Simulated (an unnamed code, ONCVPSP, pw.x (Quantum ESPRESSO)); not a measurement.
From atom to crystal: ONCV potential for gold (Au)

ONCVPSP 4.0.1.1 (patched build) input, shortened (lines: element, Z, core and valence counts, functional; n l f; lmax; l rc ep ncon nbas qcut; lloc lpopt rc5 dvloc0; l nproj debl; icmod fcfact rcfact), PBE, scalar-relativistic:

```
  Au 79.00   10    4        4      upf
    1    0    2.00
    2    0    2.00
    2    1    6.00
    3    0    2.00
    3    1    6.00
    3    2   10.00
    4    0    2.00
    4    1    6.00
    4    2   10.00
    4    3   14.00
    5    0    2.00
    5    1    6.00
    5    2   10.00
    6    0    1.00
    2
    0    1.70    0.00    4    7    8.90
    1    1.70    0.00    5    8    9.40
    2    2.35    0.00    4    8    6.60
    1    5    1.70    0.00
    0    2    1.70
    1    0    0.40
    2    2    3.60
    0    0.00    0.00
```

Atomic tests: cutoffs needed: 30 Ha and 36 Ha (the cutoffs (Ha) at which the residual kinetic energy of the hardest occupied pseudo-wave falls to 1 and 0.1 mHa per electron); ghost test: no bound ghost flagged; no localised positive-energy state flagged; largest excitation error: +13 meV (all-electron minus pseudo) for 5s2 5p6 5d8 6s0, out of 4 test configurations.

Crystal test: diamond Au in pw.x 7.5, no spin, 8³ k-points, Fermi–Dirac smearing 0.01 Ry, cutoffs 85/340 Ry. The reference is all-electron LAPW (unnamed code) with the same functional, mesh and smearing; V0 and B0 come from Birch–Murnaghan fits to the pressures at five volumes. Errors are pseudo minus all-electron; Δ is the rms difference of the E(V) curves that follow from these fits, minima aligned, over ±6 % about the mean V0. Mesh and smearing are coarse, so the numbers serve the comparison and aren't converged zero-temperature values; the lattice is a test structure that the element need not adopt.

All-electron: a0 = 6.160 Å (V0 = 29.22 Å³/atom), B0 = 52.6 GPa.

Question: How far does the potential miss the all-electron equation of state?

Answer: mean pressure error (GPa): -2.07; a0 (Å): 6.080; a0 error (%): -1.29; B0 error (%): +11.5; Δ (meV/atom): 13.6. This is a poor potential for the solid.

```csv
V (Å³/atom),P all-electron (GPa),P pseudo (GPa)
27.723,3.21,0.82
28.452,1.50,-0.71
29.182,0.06,-1.99
29.912,-1.15,-3.06
30.641,-2.18,-3.96
```

Question: At the middle volume, how do free energy and pressure move when the wave cutoff is lowered (ecutrho kept at four times it)?

Answer:

```csv
cutoff (Ry),shift of F (meV/atom),shift of P (GPa)
38,+2606.2,-27.90
51,+687.9,-16.07
68,+44.1,-2.15
```

The run at the middle volume (29 k-points, 10 iterations) took about 1.8 min on one core of a shared host (Neoverse-V1, 64 threads, 251 GiB, load 26).
